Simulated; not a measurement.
## Field gradients at the nuclei in Ti4AlN3 at a changed volume

The cell is an entry of the Crystallography Open Database (COD), relaxed with PBE at fixed cell and then changed (volume scaled by 0.98, ions relaxed).

```cif
data_Ti4AlN3
_symmetry_space_group_name_H-M 'P6_3/mmc'
_symmetry_Int_Tables_number 194
_cell_length_a 2.9709
_cell_length_b 2.9709
_cell_length_c 23.2390
_cell_angle_alpha 90.000
_cell_angle_beta 90.000
_cell_angle_gamma 120.000
loop_
_atom_site_label
_atom_site_type_symbol
_atom_site_symmetry_multiplicity
_atom_site_Wyckoff_symbol
_atom_site_fract_x
_atom_site_fract_y
_atom_site_fract_z
Ti1 Ti 4 e 0.0000 0.0000 0.1549
Ti5 Ti 4 f 0.3333 0.6667 0.0540
Al Al 2 c 0.3333 0.6667 0.2500
N11 N 2 a 0.0000 0.0000 0.0000
N13 N 4 f 0.6667 0.3333 0.1060
```

One atom of each set is listed.

Computed with an electronic-structure code: DFT, PBE, plane waves and PAW, scalar-relativistic, 420 eV cutoff, Γ-centred 14×14×2 k-points, Fermi–Dirac smearing 0.05 eV.

Conventions: |V_zz| ≥ |V_yy| ≥ |V_xx|, η = (V_xx − V_yy)/V_zz, C_Q = eQV_zz/h.

⁴⁹Ti: I = 7/2, Q = 247.0 mb; 27Al: I = 5/2, Q = 146.6 mb; N-14: I = 1, Q = 20.44 mb. Quadrupole moments are those of Pyykkö's year-2017 table.

```tsv
site	atoms	first shell	V_zz (10²¹ V/m²)	η	C_Q (MHz)
Ti1	4	3 N at 2.06 Å	1.44	0.00	8.61
Ti5	4	6 N at 2.10–2.13 Å	-0.52	0.00	-3.09
Al	2	6 Ti at 2.80 Å	-4.30	0.00	-15.2
N11	2	6 Ti at 2.13 Å	-0.31	0.00	-0.151
N13	4	6 Ti at 2.06–2.10 Å	0.16	0.00	0.079
```

An axis of threefold or higher order runs through Ti1, Ti5, Al, N11 and N13, so V_zz lies along it and η is zero.

The run finds no gap above 0.1 eV (a metal, or nearly one), so the gradients can move by 10 % or more with the k-mesh. At this changed cell the PBE pressure is 5 GPa.

The run behind this (16 atoms in its input) took 27 s (wall time) on 4 threads of Intel Xeon Platinum 8259CL (Skylake/Cascade Lake), with a peak memory of 1.1 GiB. Launch command: `dft run input.yaml --threads 4 --pin off --max-ram 8192MiB --backend cpu --events-out ev --progress --plain --runs-dir out`. The host was shared with other jobs. The program was a development build.
